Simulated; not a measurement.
All numbers below come from an electronic-structure code, DFT PBE, scalar-relativistic, plane waves, PAW. Settings: cutoff 420 eV, Γ-centred meshes spaced at most about 0.3 Å⁻¹, and about 0.25 Å⁻¹ or finer for metals (2π included), Gaussian smearing. No spin polarisation in the final relaxations.

All energies are static (0 K, no zero-point motion).

Two relaxed structures of Al:

A.

```cif
data_structure
_symmetry_space_group_name_H-M 'Fm-3m'
_symmetry_Int_Tables_number 225
_cell_length_a 4.0414
_cell_length_b 4.0414
_cell_length_c 4.0414
_cell_angle_alpha 90.000
_cell_angle_beta 90.000
_cell_angle_gamma 90.000
_cell_volume 66.01
loop_
_atom_site_label
_atom_site_type_symbol
_atom_site_symmetry_multiplicity
_atom_site_Wyckoff_symbol
_atom_site_fract_x
_atom_site_fract_y
_atom_site_fract_z
_atom_site_occupancy
Al1 Al 4 b 0.50000 0.00000 0.00000 1
```

B.

```cif
data_structure
_symmetry_space_group_name_H-M 'I4/mmm'
_symmetry_Int_Tables_number 139
_cell_length_a 3.4770
_cell_length_b 3.4770
_cell_length_c 2.8145
_cell_angle_alpha 90.000
_cell_angle_beta 90.000
_cell_angle_gamma 90.000
_cell_volume 34.03
loop_
_atom_site_label
_atom_site_type_symbol
_atom_site_symmetry_multiplicity
_atom_site_Wyckoff_symbol
_atom_site_fract_x
_atom_site_fract_y
_atom_site_fract_z
_atom_site_occupancy
Al1 Al 2 b 0.00000 0.00000 0.50000 1
```

Question: Which form is favoured at zero pressure, and by what margin per atom?

Answer: A is lower, by 74 meV/atom. A has the fcc type, space group Fm-3m (No. 225), 16.5 Å³/atom and no gap on its mesh; B has space group I4/mmm (No. 139), 17.0 Å³/atom and no gap. Counting all near atoms (those within 1.25 times the shortest distance at each site; a plus sign parts nearer from farther groups), A has Al 12 and B has Al 10+4. The denser one is the lower, and pressure would at first widen the difference. Both come from invented guesses. The part of the Crystallography Open Database at hand lists Al in space groups No. 225, 229; sharing a group (Fm-3m) doesn't make a cell the listed structure.

Cells relaxed within their symmetry can be saddle points. The Fm-3m cell of Al came from shaking the I4/mmm one.

Time and hardware: of two of the runs behind this (PBE cell relaxation), the shorter took 82 s of wall time and the longer 3.2 min, on one thread of Arm Neoverse V2. Launch command: `dft run input.yaml --threads 1 --pin off --max-ram 2560MiB --backend cpu --events-out ev --progress --plain --runs-dir out`. The hosts were shared, and the program was a development build.
